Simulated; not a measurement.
WSi2N4 (MoSi2N4-type monolayer), relaxed with r2SCAN in a PAW code. The sheet's in-plane cell has a = 2.896 Å, b = 2.896 Å (γ = 120.0°), and its outermost atoms lie 6.96 Å apart along the normal. W is surrounded by 6 N at 2.09 Å and 6 W at 2.90 Å; N is surrounded by 1 Si at 1.74 Å and 3 W at 2.09 Å; Si is surrounded by 4 N at 1.74 Å; N is surrounded by 3 Si at 1.74 Å.

The axes x, y and z are those of this cell:
```xyz
7
Lattice="2.8958 0.0000 0.0000 -1.4479 2.5078 0.0000 0.0000 0.0000 37.7608" Properties=species:S:1:pos:R:3 pbc="T T F"
W     0.0000    0.0000   13.0000
N     0.0000    1.6719   14.2512
N     0.0000    1.6719   11.7488
Si    0.0000    1.6719   15.9864
Si    0.0000    1.6719   10.0136
N     1.4479    0.8359   16.4791
N     1.4479    0.8359    9.5209
```
Periodic in the plane only; c spans the vacuum.

Unstrained: With PBE the valence top lies at Γ and the conduction bottom at K, 2.124 eV higher; the smallest vertical gap, at K, is 2.422 eV. The r2SCAN gap is indirect, 2.224 eV (Γ to K), below the direct gap of 2.568 eV at K. The HSE06 gap is indirect, 2.699 eV (Γ to K), below the direct gap of 2.998 eV at K. Meshes: PBE 12×12×1, r2SCAN 12×12×1, HSE06 6×6×1. Strains are changes of length per length. After each strain the atoms were relaxed again with r2SCAN within the symmetry that the strain leaves, so tilts or polar shifts that break it weren't tested; points keep the names that they have in the unstrained zone. Note: simulated data, non-magnetic, for a generated structure that need not be the stable one.

Question: Estimate what in-plane biaxial +3.0 % does to the gap.

Answer: PBE: the gap goes from 2.124 to 1.424 eV (-0.700 eV). r2SCAN: the gap goes from 2.224 to 1.497 eV (-0.727 eV). HSE06: the gap goes from 2.699 to 1.916 eV (-0.783 eV). The r2SCAN energy rises by 41.8 meV an atom.

Question: Estimate what in-plane biaxial +1.0 % does to the gap.

Answer: PBE: the gap goes from 2.124 to 1.868 eV (-0.256 eV). r2SCAN: the gap goes from 2.224 to 1.959 eV (-0.265 eV). HSE06: the gap goes from 2.699 to 2.414 eV (-0.285 eV). The r2SCAN energy rises by 4.9 meV an atom.

Question: Estimate what in-plane biaxial -2.0 % does to the gap.

Answer: PBE: the gap goes from 2.124 to 2.492 eV (+0.368 eV); the edges move from Γ → K to Γ → M. r2SCAN: the gap goes from 2.224 to 2.827 eV (+0.603 eV). HSE06: the gap goes from 2.699 to 3.344 eV (+0.645 eV). The r2SCAN energy rises by 20.7 meV an atom.

Question: Estimate what in-plane biaxial -3.0 % does to the gap.

Answer: PBE: the gap goes from 2.124 to 2.571 eV (+0.447 eV); the edges move from Γ → K to K → M. r2SCAN: the gap goes from 2.224 to 3.091 eV (+0.867 eV); the edges move from Γ → K to K → M. HSE06: the gap goes from 2.699 to 3.540 eV (+0.841 eV); the edges move from Γ → K to K → M. The r2SCAN energy rises by 47.5 meV an atom.

Question: Apply in-plane biaxial -1.0 %. How far does the gap move, against the unstrained cell?

Answer: PBE: the gap goes from 2.124 to 2.363 eV (+0.239 eV); the edges move from Γ → K to Γ → M. r2SCAN: the gap goes from 2.224 to 2.514 eV (+0.290 eV). HSE06: the gap goes from 2.699 to 3.009 eV (+0.310 eV). The r2SCAN energy rises by 5.1 meV an atom.

Question: Apply in-plane biaxial +2.0 %. How far does the gap move, against the unstrained cell?

Answer: PBE: the gap goes from 2.124 to 1.635 eV (-0.489 eV). r2SCAN: the gap goes from 2.224 to 1.716 eV (-0.508 eV). HSE06: the gap goes from 2.699 to 2.153 eV (-0.546 eV). The r2SCAN energy rises by 19.0 meV an atom.

No spin-orbit coupling is included; it can move band edges with weight on the heavy atoms by tenths of an eV.

The meshes of the hybrids are coarse, so their gaps aren't converged to the digits shown.

Wall-clock times with 7 atoms in the input: PBE single point (7 runs), 7.2 to 9.4 s each on 2 threads; r2SCAN single point (7 runs), 16 to 19 s each on 2 threads; HSE06 single point (7 runs), 19 to 45 s each on one NVIDIA H100 GPU, with 2 threads. They ran on 2 threads of AMD EPYC 7R13 (Zen 3), plus one NVIDIA H100 GPU for 7 of the runs. This isn't a like-for-like benchmark. The hosts were shared, so the times are rough. The program was a development build.
